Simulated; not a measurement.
This trial cell of SnBi₂O₄ was written down by chemical analogy (Fd-3m, No. 227). Its size is a guess.

```
Sn Bi O
1.0
     0.00000    4.93500    4.93500
     4.93500    0.00000    4.93500
     4.93500    4.93500    0.00000
Sn Bi O
2 4 8
Direct
  0.50000 0.50000 0.50000
  0.75000 0.75000 0.75000
  0.12500 0.12500 0.12500
  0.62500 0.12500 0.12500
  0.12500 0.62500 0.12500
  0.12500 0.12500 0.62500
  0.90500 0.36500 0.36500
  0.36500 0.36500 0.36500
  0.36500 0.36500 0.90500
  0.36500 0.90500 0.36500
  0.88500 0.34500 0.88500
  0.88500 0.88500 0.88500
  0.88500 0.88500 0.34500
  0.34500 0.88500 0.88500
```

All numbers below come from DFT PBE, scalar-relativistic, plane waves, PAW. Cutoff 420 eV, Gaussian smearing, Γ-centred meshes. Cell and atoms relax first on a coarse mesh, the cell is then made exact in the group found at 0.06 to 0.08 Å, and last on a converged mesh; the steps can't lower the symmetry of their start. No spin polarisation.

A guess keeps its type if space group and coordination stay and the shape of the cell changes little (axis ratios within about 15 %, angles within 6°); the volume may change.

Question: Does this structure survive the relaxation?

Answer: It keeps its type. The symmetry stays Fd-3m (No. 227). The end has the spinel type. The volume per atom grows by 7.5 %, from 17.2 to 18.5 Å³. The shortest distance goes from 2.31 Å (Sn–O) to 2.35 Å (Sn–O). Counting neighbours within 15 % of an atom's shortest distance, the start has Bi 6, O 4, Sn 4 and the end Bi 6, O 4, Sn 4.

Energies over the elements count from the elements' standard structures at the same level (O₂ as a molecule), with no fitted energy shifts. The references include grey tin.

Question: At what energy does it end?

Answer: −1.038 eV/atom. Whether it is stable depends on the other phases of the system, which aren't compared here.

The last run used a 6×6×6 mesh for its 14-atom cell and Gaussian smearing of 0.02 eV. These runs have no spin–orbit coupling, which can matter for Bi. Symmetry constrained the relaxation, so the result can be a saddle point.

Timing: of two of the runs behind this (PBE cell relaxation; inputs of 14 atoms), the shorter needed 42 s of wall time and the longer 3.6 min, on one thread of Intel Xeon at 2.5 GHz (Skylake/Cascade Lake). Launch command: `dft run input.yaml --threads 1 --pin off --max-ram 2560MiB --backend cpu --events-out ev --progress --plain --runs-dir out`. The hosts were shared, so the times are rough. The program was a development build.
